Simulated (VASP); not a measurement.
Write the native input for VASP 6.6.1 that does the following.

```
Task                   : single point
Functional             : PBE
Potentials or basis    : VASP PAW PBE potentials, release 64 (O, C, H)
Cutoff                 : 520 eV
k mesh                 : 1 × 1 × 1
Occupations            : fermi-dirac, width 0.02 eV
Spin                   : no spin polarisation
Dipole correction      : no
Further INCAR settings : LREAL = Auto; ALGO = Normal; EDIFF = 1e-06; NBANDS = 86
```

The structure of H2CO lies in POSCAR:

```
H2CO
1.0
    8.4809260000      0.0000000000      0.0000000000
    0.0000000000      8.4809260000      0.0000000000
    0.0000000000      0.0000000000      8.4809260000
O C H
10 10 20
Direct
    0.6953721799      0.5099914797      0.4160984308
    0.4251422545      0.1677411169      0.3871982847
    0.6330440803      0.7082835058      0.8131541296
    0.1037740454      0.0555363884      0.9228119665
    0.4671659675      0.1757237358      0.9074362870
    0.8752581970      0.3419555836      0.1097050016
    0.2234307905      0.5524868393      0.7305688082
    0.9384470517      0.0514920187      0.4500216132
    0.9169281751      0.7171976268      0.0950603743
    0.3022429390      0.6240120477      0.2023010223
    0.6808218820      0.5824481902      0.2906404324
    0.4337969698      0.1518584173      0.2528261654
    0.5362739871      0.6924008062      0.6920116978
   -0.0163661374      0.0353381223      0.8489403162
    0.3786850634      0.0730934334      0.8480913523
    1.0132619952      0.3717164847      0.1618219520
    0.2206952401      0.4031399401      0.7283638603
    0.8406039624      0.0601821075      0.3360835833
    0.9048186483      0.6938157461     -0.0433914881
    0.2893316131      0.7527361989      0.2502203179
    0.6778858818      0.7014446300      0.3298578481
    0.6931318585      0.5439500356      0.1784946597
    0.3298460569      0.1362704969      0.1878096802
    0.5335148544      0.1881516240      0.1841897925
    0.4913142739      0.5720365913      0.6368997914
    0.5158634800      0.7770259993      0.5847120939
   -0.1327567296      0.0914051131      0.8347083797
   -0.0254807081     -0.0618092883      0.7461803110
    0.3311077116      0.1080424473      0.7231050006
    0.3562818494     -0.0392881626      0.9042526724
    1.0398510729      0.4249182224      0.2926685128
    1.1049265139      0.3161918875      0.0936454345
    0.3133973814      0.3220520967      0.7125990723
    0.1087145437      0.3281127556      0.7400135315
    0.7138607270      0.0401489177      0.3687097376
    0.8668393050      0.1426613084      0.2308120599
    0.7969176951      0.7384570977     -0.1039155394
    0.9872035200      0.6237644333     -0.1320138862
    0.2946258463      0.8590335536      0.1898849253
    0.2844029060      0.7505784156      0.3807956820
```

The cell was built by a generator and needn't be a form met in nature.

One way to write it, as run:

INCAR

```
SYSTEM = H2CO
PREC = Accurate
ENCUT = 520
EDIFF = 1E-6
ISMEAR = -1
SIGMA = 0.02
LREAL = Auto
LASPH = .True.
NELM = 80
ALGO = Normal
ISIF = 2
LWAVE = .False.
LCHARG = .False.
GGA = PE
NBANDS = 86
```

KPOINTS

```
regular mesh
0
Gamma
  1 1 1
  0 0 0
```

Potentials or basis: VASP PAW PBE potentials, release 64 (O, C, H).

Launch:

```bash
$ cat potpaw_PBE.64/O/POTCAR potpaw_PBE.64/C/POTCAR potpaw_PBE.64/H/POTCAR > POTCAR
$ mpirun -np 1 vasp_gam > vasp.out
```

It gave:

```yaml
Pressure: 0.5 GPa
Largest_force: 7.546 eV/Å
Band_gap_on_the_k_mesh: 2.11 eV, direct
```

Caveat: the standard files for N, O and F lose accuracy on very short bonds.

It took 80 s on 1 thread of Intel(R) Xeon(R) Platinum 8375C CPU @ 2.90GHz (Ice Lake), with other jobs on the host, peak memory 0.52 GiB.
